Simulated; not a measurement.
**What a trial cell of RuF5 relaxes into**

These are results of an electronic-structure code, DFT PBE, scalar-relativistic, plane waves, PAW, not measurements. Cutoff 420 eV, Gaussian smearing, Γ-centred meshes. Cell and atoms relax first on a coarse mesh, the cell is then made exact in the group found at 0.06 to 0.08 Å, and last on a converged mesh; the steps can't lower the symmetry of their start. Collinear spin, starting moments Ru 1.0 μB.

Recipe of this trial structure of RuF5: random cell by space group and Wyckoff sites (P4/mmm, No. 123). Its size is a rough estimate.

Space group P4/mmm (No. 123). a = 4.857 Å, b = 4.857 Å, c = 3.589 Å, α = 90.00°, β = 90.00°, γ = 90.00°
```tsv
atom	site	symmetry	x	y	z
Ru	1c	4/mmm	0.5000	0.5000	0.0000
F	4n	m2m.	0.8093	0.5000	0.0000
F	1d	4/mmm	0.5000	0.5000	0.5000
```

The zero of energy is the elements' standard structures at the same level (F₂ as a molecule); no fitted shifts are applied.

Q: What does it relax into?

A: The symmetry stays P4/mmm (No. 123). The volume per atom grows by 115.3 %, from 14.1 to 30.4 Å³. The shortest distance goes from 1.50 Å (Ru–F) to 1.85 Å (Ru–F). The ratio c/a of the conventional cell changes by a factor of 0.79. Conventional cell: a = 6.784 Å, c = 3.961 Å. Ru is surrounded by 4 F at 1.85 Å and 2 F at 1.98 Å; F on a site of symmetry m2m has 1 Ru at 1.85 Å; F on a site of symmetry 4/mmm is surrounded by 2 Ru at 1.98 Å.

```cif
data_structure
_symmetry_space_group_name_H-M 'P4/mmm'
_symmetry_Int_Tables_number 123
_cell_length_a 6.7842
_cell_length_b 6.7842
_cell_length_c 3.9606
_cell_angle_alpha 90.000
_cell_angle_beta 90.000
_cell_angle_gamma 90.000
_cell_volume 182.29
loop_
_atom_site_label
_atom_site_type_symbol
_atom_site_symmetry_multiplicity
_atom_site_Wyckoff_symbol
_atom_site_fract_x
_atom_site_fract_y
_atom_site_fract_z
_atom_site_occupancy
Ru1 Ru 1 c 0.50000 0.50000 0.00000 1
F1 F 4 n 0.77297 0.50000 0.00000 1
F2 F 1 d 0.50000 0.50000 0.50000 1
```

Q: How does it come out in energy, and is it a metal?

A: The energy over the elements is −1.639 eV/atom and the gap on the 6×6×10 mesh of the 6-atom cell is 0.16 eV. The net moment per atom is 0.50 μB and the moment by site is Ru 1.4; F 0.2 (×4) μB.

It lies below the elements, which doesn't yet make it stable against other compounds or structures.

The last run used collinear spin and Gaussian smearing of 0.01 eV. Weakly bound directions are ill-defined at this level, which has no dispersion term. Kohn–Sham gaps at this level usually fall short of measured ones. The magnetic state reached may not be the lowest. Small gaps are read on the mesh alone, and bands can cross between its points. A structure relaxed within its symmetry needn't be a true minimum. Site moments count only spheres around the atoms; the net moment includes the space between them.

Timing: 3 of the runs behind this (PBE cell relaxation; inputs of 6 atoms) took 2.1 to 15 min of wall time each, on one thread of Intel Xeon at 2.5 GHz (Skylake/Cascade Lake). Launch command: `dft run input.yaml --threads 1 --pin off --max-ram 2560MiB --backend cpu --events-out ev --progress --plain --runs-dir out`. The hosts were shared, so the times are rough. The program was a development build.
